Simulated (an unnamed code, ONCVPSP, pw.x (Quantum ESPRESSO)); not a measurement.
# From atom to crystal: ONCV potential for gallium

```
Element                 : Ga
Generator               : ONCVPSP 4.0.1.1 (patched build)
Type                    : optimised norm-conserving Vanderbilt (ONCV)
Functional              : PBEsol
Relativity              : scalar-relativistic
Frozen core             : [Ar] 3d10
Valence charge          : 3
Reference configuration : 4s2 4p0.5 (charge +0.5)
Partial waves           : 4s: rc 1.50 bohr, ncon 4, nbas 7, qcut 4.6 1/bohr, local; 4p: rc 2.65 bohr, ncon 3, nbas 6, qcut 3.4 1/bohr, 2 projectors, debl 2.3 Ha; d scattering state at 0.23 Ha: rc 2.30 bohr, ncon 4, nbas 7, qcut 4.1 1/bohr, 2 projectors, debl 3.5 Ha
Local potential         : the s channel
Core correction         : none
```

Atomic tests: cutoffs needed: 7.9 Ha and 50 Ha (the cutoffs (Ha) at which the residual kinetic energy of the hardest occupied pseudo-wave falls to 1 and 0.1 mHa per electron) The cutoffs count occupied waves only; projector 2 of the d channel, the hardest unoccupied one, needs 44 Ha at the loose tolerance.; ghost test: no bound ghost flagged; no localised positive-energy state flagged; largest excitation error: +91 meV (all-electron minus pseudo) for 4s0 4p3, out of 4 test configurations.

Crystal test: bcc Ga in pw.x 7.5, no spin, 14³ k-points, Fermi–Dirac smearing 0.01 Ry, cutoffs 115/460 Ry. The reference is all-electron LAPW (unnamed code) with the same functional, mesh and smearing; V0 and B0 come from Birch–Murnaghan fits to the pressures at five volumes. Errors are pseudo minus all-electron; Δ is the rms difference of the E(V) curves that follow from these fits, minima aligned, over ±6 % about the mean V0. Mesh and smearing are coarse, so the numbers serve the comparison and aren't converged zero-temperature values; the lattice is a test structure that the element need not adopt.

```tsv
V (Å³/atom)	P all-electron (GPa)	P pseudo (GPa)
17.214	2.71	0.15
17.667	0.93	-1.45
18.120	-0.58	-2.82
18.573	-1.88	-3.98
19.026	-2.99	-4.97
```

All-electron: a0 = 3.298 Å (V0 = 17.94 Å³/atom), B0 = 59.1 GPa.

Pseudopotential: mean pressure error (GPa): -2.25; a0 (Å): 3.256; a0 error (%): -1.29; B0 error (%): +10.1; Δ (meV/atom): 9.3. This is a poor potential for the solid.

Q: At the middle volume, how do free energy and pressure move when the wave cutoff is lowered (ecutrho kept at four times it)?

A:

```
cutoff (Ry)  shift of F (meV/atom)  shift of P (GPa)
         52                  +23.1             -0.13
         69                  +17.5             +0.01
         92                   +7.6             -0.26
```

The run at the middle volume (104 k-points, 6 iterations) took about 42 s on one core of a shared host (Neoverse-N1, 64 threads, 124 GiB, load 56).
